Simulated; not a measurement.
NaNiO2: single point with PBEsol+U

NaNiO2:

```
Na Ni O
1.0
    -1.49076   -0.86069   10.82402
     1.49076   -0.86069   10.82402
     0.00000    1.72138   10.82402
Na Ni O
2 2 4
Direct
  0.25000 0.25000 0.25000
  0.75000 0.75000 0.75000
  0.00000 0.00000 0.00000
  0.50000 0.50000 0.50000
  0.13335 0.13335 0.13335
  0.63335 0.63335 0.63335
  0.36665 0.36665 0.36665
  0.86665 0.86665 0.86665
```

Measurements of this composition are mostly on another form, of space group No. 12.

The cell isn't the ideal one: another cell of the same crystal, with 8 atoms.

```json
{
  "Program": "unnamed code",
  "Task": "single point",
  "Functional": "PBEsol",
  "Potentials or basis": "built-in PAW",
  "Cutoff": "420 eV (not typed: the program's choice for these potentials)",
  "k mesh": "7 × 7 × 7",
  "Occupations": "gaussian, width 0.05 eV",
  "Spin": "collinear spin, ferrimagnetic start",
  "Starting moments": "[0.0, 0.0, 1.0, -0.5, 0.0, 0.0, 0.0, 0.0] μB",
  "Hubbard terms": "Ni d U = 8 eV",
  "Hubbard projectors": "ortho-atomic (the default)",
  "Double counting": "fll (the default)"
}
```

| Quantity | Value |
| --- | --- |
| Pressure | -2.3 GPa |
| Largest force | 0.234 eV/Å |
| Band gap on the k mesh | none (metal or under the smearing width) |
| Net moment | 0.00 μB per cell |
| Absolute moment | 4.29 μB per cell |
| Site moments | Na +0.00; Ni +1.50, -1.50; O +0.26, -0.26 μB |

Forces on the atoms (eV/Å):
```
Na   0.000  0.000  0.000
Na   0.000  0.000  0.000
Ni   0.000  0.000  0.000
Ni   0.000  0.000  0.000
O    0.000  0.000  0.234
O    0.000  0.000  0.233
O    0.000  0.000 -0.233
O    0.000  0.000 -0.234
```

Stress tensor (GPa, compression positive):
```
-0.97  0.00  0.00
 0.00 -0.97  0.00
 0.00  0.00 -5.02
```

Levels at points of the mesh, in eV from the Fermi level:
Spin up:
```csv
k point,band 37,band 38,band 39,band 40,band 41,band 42
"(0.00, 0.00, 0.00)",-0.44,-0.44,0.67,0.67,4.25,4.31
```
Spin down:
| k point | band 36 | band 37 | band 38 | band 39 | band 40 | band 41 | band 42 | band 43 |
| --- | --- | --- | --- | --- | --- | --- | --- | --- |
| (0.00, 0.00, 0.00) | -0.87 | -0.44 | -0.44 | 0.67 | 0.67 | 4.25 | 4.31 | 4.31 |

Eigenvalues of the final occupation matrices:
```tsv
site	spin	trace	eigenvalues
site 1	1	4.86	0.94 0.94 1.00 1.00 1.00
site 1	2	3.33	0.17 0.17 1.00 1.00 1.00
site 2	1	3.33	0.17 0.17 1.00 1.00 1.00
site 2	2	4.86	0.94 0.94 1.00 1.00 1.00
```

Run time: 16 s on 4 threads of AMD EPYC 9R45 96-Core Processor (Zen 5) (shared host), peak memory 2.5 GiB.

Caveat: the magnetic or orbital state may not be the lowest; the pressure holds a Pulay correction of +0.7 GPa for the finite cutoff; the PAW data sets come from PBE, with cores solved anew for the run's functional, which leaves a small shift of forces and pressure. The state reached can hang on the start; a lower one may exist.
